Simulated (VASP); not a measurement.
GaF:

```
Ga F
1.0
     0.00000    2.57696    2.57696
     2.57696    0.00000    2.57696
     2.57696    2.57696    0.00000
Ga F
1 1
Direct
  0.25000 0.25000 0.25000
  0.00000 0.00000 0.00000
```

The cell was built by a generator and needn't be a form met in nature.

Base run:

```yaml
Program: VASP 6.6.1
Functional: SCAN
Potentials_or_basis: VASP PAW PBE potentials, release 64 (Ga_d, F)
Cutoff: 520 eV
k_mesh: 9 × 9 × 9
Occupations: fermi-dirac, width 0.05 eV
Spin: no spin polarisation
```

Its results: band gap on the k mesh 1.26 eV, direct; pressure 12.0 GPa.

Problem. The run is repeated on the same cell with these changes: functional from SCAN to r2SCAN; further incar settings from ALGO = Normal; EDIFF = 1e-07 to ALGO = Normal; EDIFF = 1e-06; NBANDS = 17. What comes out?

Solution. Band gap on the k mesh 1.15 eV, direct; pressure 12.4 GPa.

Caveats: the PAW data sets were made with another functional, which shifts forces and pressure a little; the mesh misses the band edges, which the band path finds closer together.

Wall times with 2 atoms in the input: SCAN band structure, 2.4 min; r2SCAN band structure, 2.9 min. They ran on one MPI rank of Intel Xeon Platinum 8559C (Emerald Rapids). Launch command: `mpirun -np 1 vasp_std > vasp.out`. The times give a sense of scale, and aren't a controlled comparison. The hosts were shared with other jobs.
